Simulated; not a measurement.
A trial cell of HfSiF, before relaxation:

```cif
data_structure
_symmetry_space_group_name_H-M 'P3m1'
_symmetry_Int_Tables_number 156
_cell_length_a 2.9411
_cell_length_b 2.9411
_cell_length_c 6.1053
_cell_angle_alpha 90.000
_cell_angle_beta 90.000
_cell_angle_gamma 120.000
_cell_volume 45.74
loop_
_atom_site_label
_atom_site_type_symbol
_atom_site_symmetry_multiplicity
_atom_site_Wyckoff_symbol
_atom_site_fract_x
_atom_site_fract_y
_atom_site_fract_z
_atom_site_occupancy
Hf1 Hf 1 a 0.00000 0.00000 0.16856 1
Si1 Si 1 a 0.00000 0.00000 0.64008 1
F1 F 1 c 0.66667 0.33333 0.69304 1
```

All numbers below come from DFT PBE, scalar-relativistic, plane waves, PAW. Cutoff 420 eV, Gaussian smearing, Γ-centred meshes. Cell and atoms relax first on a coarse mesh and then on a finer one. In between, the cell is made exact in the group found at 0.06 Å. In metals the finer mesh still leaves noise of several meV/atom or more. The steps can't lower the symmetry of their start. No spin polarisation.

A guess keeps its type if space group and coordination stay and the shape of the cell changes little (axis ratios within about 15 %, angles within 6°); the volume may change.

Question: Does it keep its structure type, or change into something else?

Answer: It doesn't keep its type. The symmetry stays P3m1 (No. 156). The volume per atom grows by 37.8 %, from 15.2 to 21.0 Å³. The shortest distance goes from 1.73 Å (Si–F) to 2.26 Å (Hf–F). The ratio c/a of the conventional cell changes by a factor of 1.34. Counting neighbours within 15 % of an atom's shortest distance, the start has F 3, Hf 8, Si 3 and the end F 3, Hf 3, Si 7. In detail, at the end Hf is surrounded by 3 F at 2.26 Å, 1 Si at 2.65 Å and 6 Hf at 2.97 Å; Si is surrounded by 1 Hf at 2.65 Å and 6 Si at 2.97 Å; F is surrounded by 3 Hf at 2.26 Å.

```
Hf Si F
1.0
     2.96843    0.00000    0.00000
    -1.48422    2.57074    0.00000
     0.00000    0.00000    8.26133
Hf Si F
1 1 1
Direct
  0.00000 0.00000 0.11994
  0.00000 0.00000 0.44043
  0.66667 0.33333 0.94130
```

Formation energies are uncorrected and refer to the elements' standard structures at the same level (F₂ as a molecule).

Question: At what energy does it end?

Answer: −0.88 eV/atom.

The last run used an 18×18×6 mesh (in the run's order of axes) for its 3-atom cell and Gaussian smearing of 0.10 eV. Weakly bound directions are ill-defined at this level, which has no dispersion term. These runs have no spin–orbit coupling, which can matter for Hf. An odd number of electrons in the primitive cell allows no gap without spin; a larger cell or a magnetic state could open one. The cell is a metal run without spin; a magnetic state may lie lower. A structure relaxed within its symmetry needn't be a true minimum. Another cell of HfSiF relaxed alike, in P4/nmm, lies 0.71 eV/atom lower, so this cell isn't the stable form at this level.

Wall times, where recorded: PBE single point (3 atoms), 2.9 s; PBE cell relaxation (3 runs, 3 to 6 atoms), 85 s to 6.1 min each. They ran on one thread of Intel Xeon at 2.7 GHz. Launch command: `dft run input.yaml --threads 1 --pin off --max-ram 2560MiB --backend cpu --events-out ev --progress --plain --runs-dir out`. This isn't a like-for-like benchmark. The hosts were shared, and the program was a development build.
